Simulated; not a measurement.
**Structure relaxation of NbH₃**

Computed with DFT PBE, scalar-relativistic, plane waves, PAW.

The start puts NbH₃ on the Li3N structure type (P6/mmm, No. 191), with Nb in place of N, H in place of Li, at a guessed volume.

Input of the last, converged step (default PAW datasets):

```yaml
crystal:
  lattice:
    - [3.3916865354, 0.0, 0.0]
    - [-1.6958432677, 2.9372867014, 0.0]
    - [0.0, 0.0, 3.5795731792]
  atoms:
    - { symbol: Nb, position: [0.0, 0.0, 0.0] }
    - { symbol: H, position: [0.0, 0.0, 0.5] }
    - { symbol: H, position: [0.3333333333, 0.6666666667, 0.0] }
    - { symbol: H, position: [0.6666666667, 0.3333333333, 0.0] }
basis:
  ecutwfc: 420
kpoints:
  mp_grid: { grid: [18, 18, 14] }
hamiltonian:
  xc: pbe
scf:
  occupations: { method: gaussian, width: 0.1 }
output:
  forces: true
  stress: true
  eigenvalues: true
  write_density: true
  write_potential: true
  elf: true
  volumetric_format: npy
relax:
  adjacent_minimum: "off"
  f_tol: 0.01
  max_steps: 80
  cell: { stress_tol: 0.05 }
```

Launched as:

```bash
dft run input.yaml --threads 1 --pin off --max-ram 2560MiB --backend cpu --events-out ev --progress --plain --runs-dir out
```

The run took 28 s on 1 thread of Intel(R) Xeon(R) 6975P-C (Granite Rapids), with other jobs on the host, peak memory 0.47 GiB.

End of the output:

```
SCF converged after 4 iterations
Free energy (F): -4599.475404 eV
Harris-Foulkes:  -4599.475404 eV  (|F-HF|=4.55e-12)
Internal energy: -4599.469424 eV  (E = F + TS)
E sigma→0 (E₀):  -4599.472414 eV
Entropy (-TS):   -0.005980 eV (-1.495 meV/atom)
Fermi energy:    8.942083 eV
--- Per-component energies (eV) ---
  E_band       = -190.196621
  E_kinetic    = 434.849943
  E_local      = -1135.595119  (includes V_loc(G=0)·N_el)
  E_nonlocal   = 123.290501
  E_hartree    = 371.745155
  E_xc         = -202.164903
  E_vxc        = -247.390340  (∫ρ·V_xc dr)
  E_paw        = -3074.592971  (= ΣΔE_a)
  E_vpaw       = -108.838011  (= ΣTr[D̂ρ^β])
  E_aug_tail   = -0.003930  (compensation charges beyond the density's cutoff)
  E_ewald      = -1116.998099
  E_smearing   = -0.005980  (= −TS)
  E_closure    = 0.000000  (closes the sum)
  Σ components = -4599.475404   (vs F -4599.475404, Δ=0.00e0)
--- Forces (eV/Å), atoms counted from 1 ---
  atom   1  Nb     0.00000000     0.00000000     0.00000000
  atom   2  H      0.00000000     0.00000000     0.00000000
  atom   3  H      0.00000000     0.00000000     0.00000000
  atom   4  H      0.00000000     0.00000000     0.00000000
  max |Σ_I F_I| component: 1.45e-19 eV/Å
--- Stress (GPa, compression-positive) ---
       -0.000934       0.000000       0.000000
        0.000000      -0.000934       0.000000
        0.000000       0.000000       0.003743
  P = ⅓ Tr σ = 0.0006 GPa (0.006 kbar)
--- Relaxed structure (6 steps of the walk, 6 accepted, 2 SCFs on fresh bases) ---
  F+E_penalty+E_count = -4599.47540376 eV   max|allowed force component| = 5.421e-20 eV/Å   (the final SCF, on the basis selected at the relaxed cell)
  cell:  # Å, volume = 35.3264 Å³
    - [3.288070, 0.0, 0.0]
    - [-1.644035, 2.847552, 0.0]
    - [0.0, 0.0, 3.772998]
  atoms:
    - { symbol: Nb, position: [0.000000, 0.000000, 0.0] }
    - { symbol: H, position: [0.000000, 0.000000, 0.5] }
    - { symbol: H, position: [0.333333, 0.666667, 0.0] }
    - { symbol: H, position: [0.666667, 0.333333, 0.0] }
```

Total energies depend on the potentials used, so only differences within one code and one set of settings carry meaning.

The result has space group P6/mmm (No. 191). Around Nb lie 8 H at 1.89–1.90 Å; H on Wyckoff site b (1 atom of the primitive cell) is coordinated by 2 Nb at 1.89 Å; H on Wyckoff site c (2 atoms of the primitive cell) has 3 Nb at 1.90 Å and 3 H at 1.90 Å.

Against the elements it lies at 0.11 eV/atom. The zero of energy is the elements' standard structures at the same level (H₂ as a molecule); no fitted shifts are applied.

For metals, differences of a few meV/atom aren't resolved.

A later test with randomly moved atoms lowered the energy by 217 meV/atom on a coarse mesh, so it isn't stable against such moves and is likely a saddle point held by symmetry.